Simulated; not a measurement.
Structure relaxation of Li2Ca

Computed with an electronic-structure code, DFT PBE, scalar-relativistic, plane waves, PAW. Cutoff 420 eV, Γ-centred k mesh, Gaussian smearing, no spin polarisation in the final step.

The start puts Li2Ca on the fluorite structure type (Fm-3m, No. 225), with Li in place of F, at a guessed volume.

```xyz
3
Lattice="0.0000 3.4615 3.4615 3.4615 0.0000 3.4615 3.4615 3.4615 0.0000" Properties=species:S:1:pos:R:3 pbc="T T T"
Li    1.7307    1.7307    1.7307
Li    5.1922    5.1922    5.1922
Ca    0.0000    0.0000    0.0000
```

Steps on the 12×12×12 mesh (3 atoms). 5 of 5 steps are shown, and the free energy counts from the last. Trial steps that were taken back and renewals of the plane-wave basis can be among the rows.

```
step  ΔF (meV/atom) V (Å³/atom) P (GPa)
   1           80.3        27.65     3.74
   2           15.8        31.89     1.35
   3            1.1        34.90     0.28
   4            0.3        35.80     0.03
   5            0.0        35.80     0.05
```

A final relaxation ran on a 10×10×10 mesh. The relaxed crystal, Fm-3m (No. 225):

```
Li Ca
1.0
     0.00000    3.77271    3.77271
     3.77271    0.00000    3.77271
     3.77271    3.77271    0.00000
Li Ca
2 1
Direct
  0.25000 0.25000 0.25000
  0.75000 0.75000 0.75000
  0.00000 0.00000 0.00000
```

```json
{
  "Volume per atom": "35.80 Å³",
  "Density": "0.83 g/cm³",
  "Energy over the elements": "0.43 eV/atom",
  "Gap on the 10×10×10 mesh": "0 eV (a metal)"
}
```

Formation energies are uncorrected and refer to the elements' standard structures at the same level.

The final run used a 10×10×10 mesh on its 3-atom cell and 0.10 eV smearing. The k mesh leaves about 4 meV/atom of noise in metals.

Symmetry constrained the relaxation, so the result can be a saddle point.

Cost: 3 runs of about 0.58 core-minutes in all, on Arm Neoverse V1 (shared hosts).